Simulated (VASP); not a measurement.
# Ga (I4_1/amd) in VASP: notebook

The runs below take Ga through relaxation of cell and atoms, with PBEsol.

Everything below comes from runs of VASP 6.6.1. Logs are shortened: lines on timing, memory, paths and dates and some standing lists are left out, and cuts for length are marked.

### 1 The structure

The structure is tetragonal, space group I4_1/amd (No. 141). The conventional cell has a = 5.093 Å, b = 5.093 Å, c = 2.780 Å, α = 90.00°, β = 90.00°, γ = 90.00°. Ga (site symmetry -4m2) has 6 Ga at 2.64 to 2.78 Å as nearest neighbours.

The cell was built by a generator and needn't be a form met in nature.

### 2 Relaxation of cell and atoms, PBEsol

INCAR

```
SYSTEM = Ga
  PREC = Accurate
  ENCUT = 600
  EDIFF = 1E-6
  ISMEAR = 0
  SIGMA = 0.03
  LREAL = .FALSE.
  LASPH = .TRUE.
  NELM = 80
  ALGO = Normal
  ISIF = 3
  LWAVE = .FALSE.
  LCHARG = .FALSE.
  GGA = PS
  IBRION = 2
  NSW = 90
  EDIFFG = -0.01
```

KPOINTS

```
Automatic mesh
0
G
  14 14 14
  0 0 0
```

POSCAR

```
Ga
1.0
   -2.5464365500      2.5464365500      1.3900703200
    2.5464365500     -2.5464365500      1.3900703200
    2.5464365500      2.5464365500     -1.3900703200
Ga
2
Direct
    0.0000000000      0.0000000000      0.0000000000
    0.7500000000      0.2500000000      0.5000000000
```

Potentials or basis: VASP PAW PBE potentials, release 64 (Ga_d).

Launch:

```
$ cat potpaw_PBE.64/Ga_d/POTCAR > POTCAR
$ mpirun -np 1 vasp_std > vasp.out
```

OUTCAR:

```text
SYSTEM = Ga
   PREC = Accurate
   ENCUT = 600
   EDIFF = 1E-6
   ISMEAR = 0
   LREAL = .FALSE.
   LASPH = .TRUE.
   NELM = 80
   ISIF = 3
   GGA = PS
   IBRION = 2
   NSW = 90
   EDIFFG = -0.01

 ion  position               nearest neighbor table
   1  0.000  0.000  0.000-   2 2.64   2 2.64   2 2.64   2 2.64
   2  0.750  0.250  0.500-   1 2.64   1 2.64   1 2.64   1 2.64

  LATTYP: Found a body centered tetragonal cell.
 ALAT       =     5.0928731000
 C/A-ratio  =     0.5458884573

  Lattice vectors:

 A1 = (  -2.5464365500,   2.5464365500,   1.3900703200)
 A2 = (   2.5464365500,  -2.5464365500,   1.3900703200)
 A3 = (   2.5464365500,   2.5464365500,  -1.3900703200)

Analysis of symmetry for initial positions (statically):
=====================================================================
 Subroutine PRICEL returns:
 Original cell was already a primitive cell.

 Routine SETGRP: Setting up the symmetry group for a
 body centered tetragonal supercell.

 Subroutine GETGRP returns: Found 16 space group operations
 (whereof  8 operations were pure point group operations)
 out of a pool of 16 trial point group operations.

The static configuration has the point symmetry D_2d.
 The point group associated with its full space group is D_4h.

Analysis of symmetry for dynamics (positions and initial velocities):
=====================================================================
 Subroutine PRICEL returns:
 Original cell was already a primitive cell.

 Routine SETGRP: Setting up the symmetry group for a
 body centered tetragonal supercell.

 Subroutine GETGRP returns: Found 16 space group operations
 (whereof  8 operations were pure point group operations)
 out of a pool of 16 trial point group operations.

The dynamic configuration has the point symmetry D_2d.
 The point group associated with its full space group is D_4h.

 Subroutine INISYM returns: Found 16 space group operations
 (whereof  8 operations are pure point group operations),
 and found     1 'primitive' translations

----------------------------------------------------------------------------------------

                                     Primitive cell

  volume of cell :      36.0547

  direct lattice vectors                    reciprocal lattice vectors
    -2.546436550  2.546436550  1.390070320     0.000000000  0.196352821  0.359694033
     2.546436550 -2.546436550  1.390070320     0.196352821  0.000000000  0.359694033
     2.546436550  2.546436550 -1.390070320     0.196352821  0.196352821  0.000000000

  length of vectors
     3.860177936  3.860177936  3.860177936     0.409797789  0.409797789  0.277684822

  position of ions in fractional coordinates (direct lattice)
     0.000000000  0.000000000  0.000000000
     0.750000000  0.250000000  0.500000000

  ion indices of the primitive-cell ions
   primitive index   ion index
                 1           1
                 2           2

----------------------------------------------------------------------------------------

 KPOINTS: Automatic mesh

Automatic generation of k-mesh.
 Grid dimensions read from file:
 generate k-points for:   14   14   14

 Generating k-lattice:

  Cartesian coordinates                     Fractional coordinates (reciprocal lattice)
     0.000000000  0.014025201  0.025692431     0.071428571  0.000000000  0.000000000
     0.014025201  0.000000000  0.025692431     0.000000000  0.071428571  0.000000000
     0.014025201  0.014025201  0.000000000     0.000000000  0.000000000  0.071428571

  Length of vectors
     0.029271271  0.029271271  0.019834630

  Shift w.r.t. Gamma in fractional coordinates (k-lattice)
     0.000000000  0.000000000  0.000000000

 Subroutine IBZKPT returns following result:
 ===========================================

 Found    244 irreducible k-points:

 Following reciprocal coordinates:
            Coordinates               Weight
  0.000000  0.000000  0.000000      1.000000
  0.071429  0.000000 -0.000000      8.000000
  0.142857  0.000000 -0.000000      8.000000
  0.214286  0.000000 -0.000000      8.000000
  0.285714  0.000000 -0.000000      8.000000
  0.357143  0.000000 -0.000000      8.000000
[... 16 lines left out ...]
  0.214286  0.142857 -0.000000     16.000000
  0.285714  0.142857 -0.000000     16.000000
 [... further k-points ...]
   k-points           NKPTS =    244   k-points in BZ     NKDIM =    244   number of bands    NBANDS=     17
   number of dos      NEDOS =    301   number of ions     NIONS =      2
   total plane-waves  NPLWV =  32768
   dimension x,y,z NGX =    32 NGY =   32 NGZ =   32
   dimension x,y,z NGXF=    64 NGYF=   64 NGZF=   64
   ions per type =               2
   NGX,Y,Z   is equivalent  to a cutoff of  13.78, 13.78, 13.78 a.u.
   NGXF,Y,Z  is equivalent  to a cutoff of  27.56, 27.56, 27.56 a.u.
 SYSTEM =  Ga
   PREC   = accura    normal or accurate (medium, high low for compatibility)
   ISTART =      0    job   : 0-new  1-cont  2-samecut
   ICHARG =      2    charge: 1-file 2-atom 10-const
   ISPIN  =      1    spin polarized calculation?
   LNONCOLLINEAR =      F non collinear calculations
   LSORBIT =      F    spin-orbit coupling
   LASPH  =      T    aspherical Exc in radial PAW
   ENCUT  =  600.0 eV  44.10 Ry    6.64 a.u.   7.71  7.71  7.71*2*pi/ulx,y,z
   NELM   =     80;   NELMIN=  2; NELMDL= -5     # of ELM steps
   EDIFF  = 0.1E-05   stopping-criterion for ELM
   LREAL  =      F    real-space projection
   EDIFFG = -.1E-01   stopping-criterion for IOM
   NSW    =     90    number of steps for IOM
   IBRION =      2    ionic relax: 0-MD 1-quasi-New 2-CG
   NFREE  =      1    steps in history (QN), initial steepest desc. (CG)
   ISIF   =      3    stress and relaxation
   ISYM   =      2    0-nonsym 1-usesym 2-fastsym
   POTIM  = 0.5000    time-step for ionic-motion
   TEBEG  =    0.0;   TEEND  =   0.0 temperature during run
   PSTRESS=    0.0 pullay stress
   NELECT =      26.0000    total number of electrons
   NUPDOWN=      -1.0000    fix difference up-down
   EMIN   =  10.00;   EMAX   =-10.00  energy-range for DOS
   EFERMI =   0.00;   METHOD = LEGACY
   ISMEAR =     0;   SIGMA  =   0.03  broadening in eV -4-tet -1-fermi 0-gaus
   EFERMI_NEDOS =   21; number of points for ismear=-14 and -15
   IALGO  =     38    algorithm
   IMIX   =      4    mixing-type and parameters
     AMIX     =   0.40;   BMIX     =  1.00
     AMIX_MAG =   1.60;   BMIX_MAG =  1.00
  volume/ion in A,a.u.               =      18.03       121.65
  Fermi-wavevector in a.u.,A,eV,Ry     =   1.468064  2.774240 29.323456  2.155213
  Thomas-Fermi vector in A             =   2.583607
   LORBIT       =      0    0 simple, 1 ext, 2 COOP (PROOUT), +10 PAW based schemes
   GGA     = PS    functional components
   LHFCALC =     F    Hartree Fock is set to
   AEXX    =    0.0000 exact exchange contribution
   IVDW    =     0    specifies the selected vdW correction
   LEPSILON=     F    determine dielectric tensor
   LRPA    =     F    only Hartree local field effects (RPA)
 conjugate gradient relaxation of ions
 non-spin polarized calculation
 Gauss-broadening in eV      SIGMA  =   0.03
  energy-cutoff  :      600.00
  volume of cell :       36.05
 maximum number of plane-waves:      1226
   NGX = 15   NGY = 15   NGZ = 15

--------------------------------------- Ionic step        1  -------------------------------------------

 number of electron      26.0000012 magnetization

 Free energy of the ion-electron system (eV)
  ---------------------------------------------------
  ext. energy  EPLUGINS =         0.00000000
  ---------------------------------------------------
  free energy    TOTEN  =        -6.57451890 eV

  energy without entropy =       -6.57412299  energy(sigma->0) =       -6.57432094

------------------------ aborting loop because EDIFF is reached ----------------------------------------

  FORCE on cell =-STRESS in cart. coord.  units (eV):
  Direction    XX          YY          ZZ          XY          YZ          ZX
  --------------------------------------------------------------------------------------
  -------------------------------------------------------------------------------------
  Total        0.4550781      0.4550781     -0.0684920      0.0000000      0.0000000      0.0000000
  in kB       20.2224621     20.2224621     -3.0436009      0.0000000      0.0000000      0.0000000
  external PRESSURE =      12.4671078 kB  Pullay stress =       0.0000000 kB

 VOLUME and BASIS-vectors are now :
 -----------------------------------------------------------------------------
  energy-cutoff  :      600.00
  volume of cell :       36.05
      direct lattice vectors                 reciprocal lattice vectors
    -2.546436550  2.546436550  1.390070320     0.000000000  0.196352821  0.359694033
     2.546436550 -2.546436550  1.390070320     0.196352821  0.000000000  0.359694033
     2.546436550  2.546436550 -1.390070320     0.196352821  0.196352821  0.000000000
[... 217 lines left out ...]
 POSITION                                       TOTAL-FORCE (eV/Angst)
 -----------------------------------------------------------------------------------
      0.00000     -0.00000      0.00000        -0.000000     -0.000000      0.000000
      0.00000      2.59650      0.68067         0.000000      0.000000     -0.000000
 -----------------------------------------------------------------------------------
    total drift:                                0.000000     -0.000000      0.000000

  FREE ENERGIE OF THE ION-ELECTRON SYSTEM (eV)
  ---------------------------------------------------
  free  energy   TOTEN  =        -6.5836685458 eV

  energy  without entropy=       -6.5833942605  energy(sigma->0) =       -6.58353140

--------------------------------------- Ionic step        8  -------------------------------------------

 number of electron      26.0000003 magnetization

 Free energy of the ion-electron system (eV)
  ---------------------------------------------------
  ext. energy  EPLUGINS =         0.00000000
  ---------------------------------------------------
  free energy    TOTEN  =        -6.58367107 eV

  energy without entropy =       -6.58341919  energy(sigma->0) =       -6.58354513

 E-fermi :   5.5016     XC(G=0): -11.2497

 val. band max:        5.4956179987   @ k =   0.4286   0.2143   0.1429
 cond. band min:       5.5258597821   @ k =  -0.3571  -0.3571   0.0714
 fundamental gap:      0.0302417834
 Fermi energy:         5.5016168076

 k-point     1 :       0.0000    0.0000    0.0000
  band No.  band energies     occupation
      1      -9.6111      2.00000
      2      -9.5337      2.00000
      3      -9.5190      2.00000
      4      -9.5116      2.00000
      5      -9.1853      2.00000
      6      -9.1853      2.00000
[... 9 lines left out ...]
     16      15.4608      0.00000
     17      15.4608      0.00000
[... 441 lines left out ...]
 k-point    24 :       0.2857    0.1429   -0.0000
  band No.  band energies     occupation
      1      -9.5496      2.00000
      2      -9.4649      2.00000
      3      -9.3926      2.00000
      4      -9.3688      2.00000
      5      -9.3206      2.00000
      6      -9.3108      2.00000
[... 9 lines left out ...]
     16      10.4896      0.00000
     17      10.6266      0.00000

 [... further k-points ...]
[... 5 lines left out ...]
  --------------------------------------------------------------------------------------
  -------------------------------------------------------------------------------------
  Total        0.0003112      0.0003112     -0.0158929      0.0000000      0.0000000      0.0000000
  in kB        0.0135876      0.0135876     -0.6938797      0.0000000      0.0000000      0.0000000
  external PRESSURE =      -0.2222348 kB  Pullay stress =       0.0000000 kB

 VOLUME and BASIS-vectors are now :
 -----------------------------------------------------------------------------
  energy-cutoff  :      600.00
  volume of cell :       36.70
      direct lattice vectors                 reciprocal lattice vectors
    -2.596874982  2.596874982  1.360401854     0.000000000  0.192539111  0.367538458
     2.596874982 -2.596874982  1.360401854     0.192539111  0.000000000  0.367538458
     2.596874982  2.596874982 -1.360401854     0.192539111  0.192539111  0.000000000

 POSITION                                       TOTAL-FORCE (eV/Angst)
 -----------------------------------------------------------------------------------
     -2.59687      2.59687      1.36040         0.000000      0.000000      0.000000
     -0.00000      2.59687      0.68020        -0.000000     -0.000000     -0.000000
 -----------------------------------------------------------------------------------
    total drift:                               -0.000000     -0.000000      0.000000

  FREE ENERGIE OF THE ION-ELECTRON SYSTEM (eV)
  ---------------------------------------------------
  free  energy   TOTEN  =        -6.5836710731 eV

  energy  without entropy=       -6.5834191920  energy(sigma->0) =       -6.58354513

 reached required accuracy - stopping structural energy minimisation
```

Run time: 7.9 min. Hardware: 1 thread of Intel Xeon Platinum 8259CL at 2.50GHz (Skylake/Cascade Lake), shared host; peak memory 0.3 GiB.

What came out:

```yaml
Free_energy: -6.5837 eV
Relaxed_volume: 18.35 Å³/atom
Relaxed_cell: a = 3.916 Å, b = 3.916 Å, c = 3.916 Å, α = 96.93°, β = 96.93°, γ = 139.35°
Space_group_after_relaxing_to_0.05_Å: I4_1/amd (No. 141)
Energy_gained_by_relaxing: 4.6 meV/atom
Ionic_steps: 8
Pressure_after_relaxing: 0.0 GPa
Band_gap_on_the_k_mesh: none (metal or under the smearing width)
```

Step by step:
```csv
step,energy change (eV),largest force (eV/Å),pressure (GPa),volume (Å³)
1,0.0000,0.0000,1.25,36.05
2,-0.0059,0.0000,-0.07,36.79
3,-0.0061,0.0000,-0.11,36.89
4,-0.0064,0.0000,-0.44,37.10
5,-0.0083,0.0000,-0.26,36.94
6,-0.0087,0.0000,-0.13,36.87
7,-0.0091,0.0000,0.10,36.71
8,-0.0092,0.0000,-0.02,36.70
```

Final structure:
```
Ga
1.0
    -2.59687    2.59687    1.36040
     2.59687   -2.59687    1.36040
     2.59687    2.59687   -1.36040
Ga
2
Direct
  0.00000 0.00000 0.00000
  0.75000 0.25000 0.50000
```

Caveat: the PAW data sets were made with another functional, which shifts forces and pressure a little.

### 3 Relaxation of cell and atoms, PBEsol

This run uses another cell than the first one, of 18.35 Å³/atom, 1.018 times its volume.

Changes to INCAR since step 2:

```diff
@@ -3,3 +3,3 @@
   ENCUT = 600
-  EDIFF = 1E-6
+  EDIFF = 1E-7
   ISMEAR = 0
@@ -16,2 +16,2 @@
   NSW = 90
-  EDIFFG = -0.01
+  EDIFFG = -0.005
```

KPOINTS is that of step 2.

POSCAR

```
Ga                                      
1.0
   -2.5968749819      2.5968749819      1.3604018544
    2.5968749819     -2.5968749819      1.3604018544
    2.5968749819      2.5968749819     -1.3604018544
  Ga            
     2
Direct
     1.0000000000000000    0.0000000000000000    0.0000000000000000
     0.7500000000000000    0.2500000000000000    0.5000000000000000
```

Potentials or basis: VASP PAW PBE potentials, release 64 (Ga_d).

Launch:

```
$ cat potpaw_PBE.64/Ga_d/POTCAR > POTCAR
$ mpirun -np 1 vasp_std > vasp.out
```

Wall time 3.8 min (1 thread of Intel Xeon Platinum 8259CL at 2.50GHz (Skylake/Cascade Lake), shared host); peak memory 0.3 GiB.

Results (log left out):

| Item | Value |
| --- | --- |
| Free energy | -6.5839 eV |
| Relaxed volume | 18.37 Å³/atom |
| Relaxed cell | a = 3.918 Å, b = 3.918 Å, c = 3.918 Å, α = 96.93°, β = 96.93°, γ = 139.36° |
| Space group after relaxing (to 0.05 Å) | I4_1/amd (No. 141) |
| Energy gained by relaxing | 0.0 meV/atom |
| Ionic steps | 4 |
| Pressure after relaxing | 0.0 GPa |
| Band gap on the k mesh | none (metal or under the smearing width) |

Final structure:
```xyz
2
Lattice="-2.5983 2.5983 1.3608 2.5983 -2.5983 1.3608 2.5983 2.5983 -1.3608" Properties=species:S:1:pos:R:3 pbc="T T T"
Ga    0.0000    5.1966    0.0000
Ga    0.0000    2.5983    0.6804
```

Levels at points of the mesh, in eV from the Fermi level:
| k point | band 10 | band 11 | band 12 | band 13 | band 14 | band 15 | band 16 | band 17 |
| --- | --- | --- | --- | --- | --- | --- | --- | --- |
| (0.00, 0.00, 0.00) | -14.48 | -11.22 | -0.86 | -0.56 | -0.56 | 4.31 | 9.94 | 9.94 |
| (0.50, 0.00, 0.00) | -14.52 | -4.88 | -4.24 | -0.04 | 0.46 | 0.90 | 4.10 | 6.08 |
| (0.50, 0.50, 0.00) | -14.62 | -8.39 | -8.39 | 2.60 | 2.60 | 4.03 | 4.03 | 10.94 |
| (0.50, 0.50, 0.50) | -14.67 | -6.18 | -6.18 | -4.48 | -4.48 | 9.50 | 9.50 | 13.96 |

Caveat: the PAW data sets were made with another functional, which shifts forces and pressure a little.
